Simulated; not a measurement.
**Response of SiRu to small distortions**

```xyz
2
Lattice="0.0000 2.4429 2.4429 2.4429 0.0000 2.4429 2.4429 2.4429 0.0000" Properties=species:S:1:pos:R:3 pbc="T T T"
Ru    0.0000    0.0000    0.0000
Si    2.4429    2.4429    2.4429
```

Atoms are numbered in the order listed.

The cell was built from the rocksalt type and relaxed in the same program, and has space group Fm-3m; it needn't be a known or the stable phase.

Computed with DFT, PBE, all-electron LAPW, scalar-relativistic.

Numerical set-up: a Γ-centred 12×12×12 k mesh, Fermi–Dirac smearing of 0.08 eV, basis error target 1 meV/atom, no spin polarisation.

The unchanged cell is at 0.02 GPa.

In a metal, stresses and small energies carry noise from the k mesh.

x, y and z are the Cartesian axes of the cell as listed; fractional coordinates follow a strain, and an engineering shear is twice the off-diagonal strain component.

Problem. With this change (xy engineering shear strain of +4 %), what becomes of the energy and stress?

Solution. Energy change -5 meV/atom; stress change (xx, yy, zz, yz, xz, xy) -0.13, -0.13, 0.11, 0.00, 0.00, 2.36 GPa, compression positive.

Problem. With this change (z strained by +1 % at fixed volume), what becomes of the energy and stress?

Solution. Energy change +2 meV/atom; stress change (xx, yy, zz, yz, xz, xy) 1.27, 1.27, -2.30, 0.00, 0.00, 0.00 GPa, compression positive.

Problem. With this change (atom 2 (Si) moved by (0.0000, 0.0000, 0.0800) Å), what becomes of the energy and stress and forces?

Solution. Energy change +8 meV/atom; stress change (xx, yy, zz, yz, xz, xy) -0.20, -0.20, 1.88, 0.00, 0.00, 0.00 GPa, compression positive; change of the force on Si2 (0.000, 0.000, -0.393) eV/Å.

Problem. What force constant does this one finite step give for Si2 along its displacement (all its periodic images move with it)?

Solution. k = −ΔF·u/|u|² = 4.92 eV/Å², so the force pulls the atom back.

Run times: 4 timed runs behind this (inputs of 2 atoms) needed 15 to 60 s of wall time each, on one thread (processor not recorded). Launch command of the longest: `dft run input.yaml --threads 1 --pin off --max-ram 2048MiB --backend cpu --events-out ev --progress --plain --runs-dir out`. The program was a development build.
